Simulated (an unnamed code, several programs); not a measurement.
An ordered 4-atom cell of ZnGeAs2 on the zincblende lattice (R3m), relaxed with r2SCAN in the unnamed code (plane waves, PAW): space group R3m (No. 160), trigonal; conventional cell a = 4.023 Å, c = 19.510 Å, 22.79 Å³ an atom. Around Zn lie 4 As at 2.39–2.54 Å; around Ge lie 4 As at 2.38–2.53 Å; around As lie 1 Ge at 2.38 Å and 3 Zn at 2.39 Å; around As lie 3 Ge at 2.53 Å and 1 Zn at 2.54 Å. The cell was then scaled with its shape and fractional coordinates held, which makes it stiffer than a relaxed compression. Values at 0 K without nuclear motion; spin polarisation is off, and the phase may be a hypothetical one.

| V (Å³/atom) | E (meV/atom) |
| --- | --- |
| 21.418 | 19.35 |
| 22.785 | 0.00 |
| 23.469 | 4.16 |
| 24.153 | 15.72 |

(1) Pass a cubic E = c₀ + c₁u + c₂u² + c₃u³, with u = V − 22.956 Å³, through these points.

(2) Where is the minimum, and what bulk modulus follows?

(3) Predict the energy and the pressure at the withheld volume, 22.102 Å³.

Answers

(1) c₀ = 0.27, c₁ = +3.147, c₂ = 9.010, c₃ = -0.7161 (meV and Å³).

(2) dE/du = 0 at u = -0.171, so V₀ = 22.78 Å³. B = V₀ d²E/dV² = 22.78 × (2c₂ + 6c₃u) = 22.78 × 18.756 = 427 meV/Å³, and 1 meV/Å³ is 0.16022 GPa: 68 GPa. A third-order Birch-Murnaghan fit to all five points gives 22.78 Å³ and 68 GPa.

(3) With u = -0.854: E ≈ 4.60 meV and P = −dE/dV ≈ +2.21 GPa. The run gives 4.56 meV and, from its stress, +2.21 GPa.

Timing: 5 of the runs behind this (r2SCAN single point; inputs of 4 atoms) took 13 to 16 s of wall time each (median 14 s), on 2 threads of Arm Neoverse V1. Launch command: `dft run input.yaml --threads 2 --pin off --max-ram 2764MiB --backend cpu --events-out ev --progress --plain --runs-dir out`. The hosts were shared with other jobs. The unnamed code was a development build.
